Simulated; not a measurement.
input.yaml:

```yaml
crystal:
  lattice:
    - [4.3803608288, 0.0, 0.0]
    - [-2.1901804144, 3.7935037554, 0.0]
    - [0.0, 0.0, 3.6817094897]
  atoms:
    - { symbol: Th, position: [0.0, 0.0, 0.0] }
    - { symbol: Rh, position: [0.6780812514, 0.3333333333, 0.5] }
    - { symbol: Ge, position: [0.3333333333, 0.6666666667, 0.5] }
basis:
  ecutwfc: 420
  ecutrho_ratio: 4
kpoints:
  mp_grid: { grid: [8, 8, 8] }
hamiltonian:
  xc: pbesol
scf:
  occupations: { method: gaussian, width: 0.05 }
output:
  forces: true
  stress: true
  eigenvalues: true
  write_density: true
  write_potential: true
  elf: true
  volumetric_format: npy
```

Launched as:
```sh
dft run input.yaml --threads 4 --pin off --max-ram 4096MiB --backend cpu --events-out ev --progress --plain --runs-dir out
```

The structure was built from a prototype; whether the compound forms in it isn't claimed.

What the program printed, in part:

```
Pseudopotentials: kind: paw
Pseudopotential: Th, paw, valence charge 12, recommended cutoff 420 eV (normal), Th.paw
Pseudopotential: Rh, paw, valence charge 17, recommended cutoff 420 eV (normal), Rh.paw
Pseudopotential: Ge, paw, valence charge 14, recommended cutoff 420 eV (normal), Ge.paw
Crystal: 3 atoms, lattice volume = 61.179 Å³
Basis set: ecut = 420 eV, 1207 PW (Γ), exchange–correlation on 60×60×50 points (8 copies of the dense FFT grid, shifted against one another)
Bands: 26, of which v1, the nominal top of the filled ones, is band 22 counted from 1 (21 counted from 0)
Symmetry: 2 space group operations
Space group: Pm (ITA 6), of the structure as read, at distance tolerance 3.9e-5 Å
k-points: 170 of 512 (time reversal used)
Initial density: superposition of atomic densities (neutral atoms: chi_scale 0, normalization atom), corrected by the library's trained network
Initial wavefunctions: pseudopotential atomic-orbital guess
Functional: x = pbesol(κ = 0.804, μ = 0.12346), c = pbesol(β = 0.046)
```

```
SCF iter   1: F=—  HF=-23651.116325 eV  |F-HF|=—  |Δ(HF+E_count)|=         —  Δρ=9.03e-3  dr2=5.92e-2
SCF iter   2: F=—  HF=-23651.110939 eV  |F-HF|=—  |Δ(HF+E_count)|=   5.39e-3  Δρ=3.80e-3  dr2=7.97e-3
SCF iter   3: F=—  HF=-23651.109976 eV  |F-HF|=—  |Δ(HF+E_count)|=   9.64e-4  Δρ=1.13e-3  dr2=6.73e-4
SCF iter   4: F=—  HF=-23651.109873 eV  |F-HF|=—  |Δ(HF+E_count)|=   1.03e-4  Δρ=3.10e-4  dr2=6.62e-5
SCF iter   5: F=—  HF=-23651.109801 eV  |F-HF|=—  |Δ(HF+E_count)|=   7.15e-5  Δρ=1.28e-4  dr2=9.90e-6
SCF iter   6: F=—  HF=-23651.109799 eV  |F-HF|=—  |Δ(HF+E_count)|=   2.02e-6  Δρ=3.76e-5  dr2=1.22e-6
SCF iter   7: F=-23651.109799 eV  HF=-23651.109799 eV  |F-HF|=2.46e-8  |Δ(HF+E_count)|=   1.71e-7  Δρ=7.66e-6  dr2=4.33e-8
```

```
SCF 1 converged in 7 iterations: F = -23651.109799 eV  dr2 = 4.33e-8
SCF converged after 7 iterations
Free energy (F): -23651.109799 eV
E sigma→0 (E₀):  -23651.108212 eV
Entropy (-TS):   -0.003175 eV (-1.058 meV/atom)
Fermi energy:    16.345098 eV
--- Per-component energies (eV) ---
  E_band       = -200.311007
  E_kinetic    = 915.721965
  E_local      = -4723.572381  (includes V_loc(G=0)·N_el)
  E_nonlocal   = 938.434215
  E_hartree    = 1913.610897
  E_xc         = -684.058950
  E_vxc        = -523.751001  (∫ρ·V_xc dr)
  E_paw        = -17377.980242  (= ΣΔE_a)
  E_vpaw       = -634.369126  (= ΣTr[D̂ρ^β])
  E_aug_tail   = 0.001173  (compensation charges beyond the density's cutoff)
  E_ewald      = -4634.594767
  E_core_change = 1.331465  (= ΣΔE_core)
  E_smearing   = -0.003175  (= −TS)
--- Forces (eV/Å), atoms counted from 1 ---
  atom   1  Th    -0.00331478     0.00102742     0.00000000
  atom   2  Rh    -0.26669343    -0.03128186     0.00000000
  atom   3  Ge     0.27000313     0.03025505     0.00000000
--- Stress (GPa, compression-positive) ---
        0.001209       1.317493       0.000000
        1.317493       0.027677       0.000000
        0.000000       0.000000      -0.067896
  P = ⅓ Tr σ = -0.0130 GPa (-0.130 kbar)
--- Band table (eV; the first three rows and the last of 170) ---
  k-point 0: bands = ["-61.5659", "-29.5544", "-29.5452", "-29.4618", "-22.7783", "-7.5621", "-7.5387", "-7.5362", "-7.4868", "-7.4854", "-0.6859", "-0.6821", "-0.3507", "6.3921", "12.5031", "12.5318", "12.7515", "14.1740", "14.2384", "15.7504", "16.0889", "16.2102", "17.2492", "18.6205", "18.8635", "18.8710"]
  k-point 1: bands = ["-61.5658", "-29.5543", "-29.5450", "-29.4637", "-22.7694", "-7.5602", "-7.5399", "-7.5374", "-7.4863", "-7.4850", "-0.6657", "-0.6606", "-0.5670", "6.6682", "12.4043", "12.4336", "12.8692", "14.1640", "14.1803", "16.0770", "16.1931", "16.2765", "16.5766", "18.5905", "18.8364", "18.8535"]
  k-point 2: bands = ["-61.5657", "-29.5539", "-29.5447", "-29.4681", "-22.7476", "-7.5556", "-7.5427", "-7.5402", "-7.4852", "-7.4839", "-1.0356", "-0.6163", "-0.6081", "7.3435", "12.2141", "12.2357", "12.9523", "13.9303", "13.9888", "15.4667", "16.5057", "16.5376", "17.1046", "18.5187", "18.7590", "18.8101"]
  k-point 169: bands = ["-61.5654", "-29.5541", "-29.5462", "-29.4728", "-22.7098", "-7.5468", "-7.5449", "-7.5423", "-7.4920", "-7.4848", "-1.4138", "-0.8961", "-0.6236", "7.7642", "12.5203", "13.0779", "13.5674", "14.1784", "14.2200", "14.8204", "15.5031", "15.7043", "16.8633", "18.6121", "18.8908", "19.0690"]
```

In short (PBEsol): pressure 0.0 GPa, gap on the mesh zero (metallic), largest force component 0.270 eV/Å.

It ran for 9.8 s on 4 threads of Arm Neoverse V2, with other jobs on the host, peak memory 0.59 GiB.

No spin–orbit coupling, a notable omission for heavy elements. The cell is a metal with an odd number of electrons, and spin polarisation wasn't tried.
